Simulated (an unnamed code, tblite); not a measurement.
# InBAs₂ with GFN2-xTB from a Python script

These are simulated results from tblite 0.8.0, not measurements. The cell was built from a prototype and was relaxed with r2SCAN in plane waves (unnamed code). It may be hypothetical. All runs are without spin polarisation.

Space group P-4m2 (No. 115), tetragonal; a = 3.758 Å, c = 5.760 Å in the conventional setting, 20.33 Å³ an atom. B has 4 As at 2.19 Å; As has 2 B at 2.19 Å and 2 In at 2.57 Å; In has 4 As at 2.57 Å.

tblite solves periodic systems at the zone centre alone, so the script builds a cluster of 3×3×2 conventional cells (72 atoms), which folds in a coarse mesh of k points.

The script, run.py:

```python
import json
from ase import Atoms
from ase.build import make_supercell
from ase.units import Bohr, GPa, Hartree
from tblite.interface import Calculator

atoms = Atoms(['B', 'As', 'In', 'As'],
              cell=[[3.757873, 0.0, 0.0], [0.0, 3.757873, 0.0], [0.0, 0.0, 5.759737]],
              scaled_positions=[[-0.0, -0.0, -0.0], [-0.0, 0.5, 0.194378], [0.5, 0.5, 0.5], [0.5, 0.0, 0.805622]],
              pbc=True)
cluster = make_supercell(atoms, [[3, 0, 0], [0, 3, 0], [0, 0, 2]])
calc = Calculator('GFN2-xTB', cluster.numbers, cluster.positions / Bohr, lattice=cluster.cell[:] / Bohr, periodic=cluster.pbc)
calc.set('temperature', 0.02 / Hartree)
calc.set('max-iter', 150)
res = calc.singlepoint()
levels = res.get('orbital-energies') * Hartree
nv = round(res.get('orbital-occupations').sum() / 2)
cells = len(cluster) // len(atoms)
out = {'energy_per_cell': res.get('energy') * Hartree / cells, 'homo': levels[nv - 1], 'lumo': levels[nv],
       'stress': (-res.get('virial') * Hartree / cluster.get_volume() / GPa).tolist(), 'charges': res.get('charges')[:len(atoms)].tolist(), 'electrons': 2 * nv / cells}
json.dump(out, open('results.json', 'w'))
for key, value in out.items():
    print(key, value)
```

Command: `python run.py`.

Output:

```
------------------------------------------------------------
  cycle        total energy    energy error   density error
------------------------------------------------------------
      1     -125.9860607745  -1.2641830E+02   4.7188238E-01
      2     -127.5564532377  -1.5703925E+00   3.4568980E-01
      3     -126.4947954368   1.0616578E+00   4.1936551E-01
      4     -128.1366898761  -1.6418944E+00   4.4388843E-01
      5     -128.2336062816  -9.6916406E-02   4.1274011E-01
      6     -125.6690855153   2.5645208E+00   2.0913290E-01
      7     -128.9119002234  -3.2428147E+00   4.0564313E-02
      8     -128.9928266409  -8.0926418E-02   1.0425910E-02
      9     -128.9896994890   3.1271519E-03   9.3076047E-03
     10     -128.9905322485  -8.3275950E-04   7.2645380E-03
     11     -128.9934298009  -2.8975523E-03   1.3771634E-03
     12     -128.9934964041  -6.6603220E-05   7.9755865E-04
     13     -128.9935503035  -5.3899448E-05   2.3563289E-04
     14     -128.9935507855  -4.8192831E-07   1.7930844E-04
     15     -128.9935508816  -9.6159908E-08   1.6028675E-04
     16     -128.9935495131   1.3685197E-06   2.1142297E-04
     17     -128.9935497684  -2.5525932E-07   1.8371341E-04
     18     -128.9935511659  -1.3975307E-06   9.2242501E-05
     19     -128.9935512788  -1.1291354E-07   8.6397658E-05
     20     -128.9935513492  -7.0411971E-08   7.9562492E-05
     21     -128.9935508919   4.5735894E-07   1.1926887E-04
     22     -128.9935512205  -3.2860052E-07   8.2275931E-05
     23     -128.9935513072  -8.6771365E-08   6.5174995E-05
     24     -128.9935513539  -4.6657902E-08   5.7737991E-05
     25     -128.9935513574  -3.4492302E-09   5.4167946E-05
     26     -128.9935513552   2.1839242E-09   5.6321419E-05
     27     -128.9935509927   3.6250466E-07   9.5857344E-05
     28     -128.9935502985   6.9413193E-07   1.5184974E-04
     29     -128.9935508017  -5.0321265E-07   1.1229206E-04
     30     -128.9935505323   2.6939739E-07   1.3567113E-04
     31     -128.9935511572  -6.2482886E-07   7.0407846E-05
     32     -128.9935513259  -1.6874048E-07   3.4106304E-05
     33     -128.9935513337  -7.8201481E-09   3.1623879E-05
     34     -128.9935513084   2.5371492E-08   3.6513498E-05
     35     -128.9935513001   8.2297333E-09   3.6269224E-05
     36     -128.9935513366  -3.6459170E-08   2.6163486E-05
     37     -128.9935513755  -3.8909121E-08   7.9939616E-06
------------------------------------------------------------

energy_per_cell -195.00518450738028
homo -8.029054035358351
lumo -7.061055028926522
stress [[7.0548667355667884, -2.437050115889785e-06, -2.2042307731795106e-06], [-2.4370501158923237e-06, 7.054856456011649, -1.6881369971766517e-06], [-2.2042307733380218e-06, -1.6881369969598812e-06, 8.215681718326097]]
charges [0.1753218571988291, -0.002384623277185414, -0.17121289666304657, -0.0023768199011952266]
electrons 16.0
```

The cycle table is in hartree for the whole cluster, and the lines after it are in eV (the energy for one cell). The printed stress is in GPa and positive in compression, and the pressure is its mean diagonal.

GFN2-xTB gives a gap of 0.97 eV. On the same cell, plane-wave PBE (unnamed code, 8×8×4 k points and the special points) gives no gap (an overlap of 0.08 eV at the points read) and r2SCAN a gap of 0.07 eV; on shared hosts these took about 3.6 and 8.8 core-seconds on the 4-atom cell. Semilocal gaps usually lie below measured ones. It shows a gap where PBE has none, though the cluster may miss the k points where PBE's bands overlap. xTB was fitted to molecules, so gaps, charges and pressures of solids can be far off, and the gap also depends on the size of the cluster.

The pressure on this cell is 7.4 GPa (positive in compression).

xTB was fitted mostly to molecules, and a small cluster samples few k points, so gaps, pressures and kinks along a curve can be far from a solid's.

Spin-orbit coupling is left out, which matters wherever the heavy atoms make up the band edges.
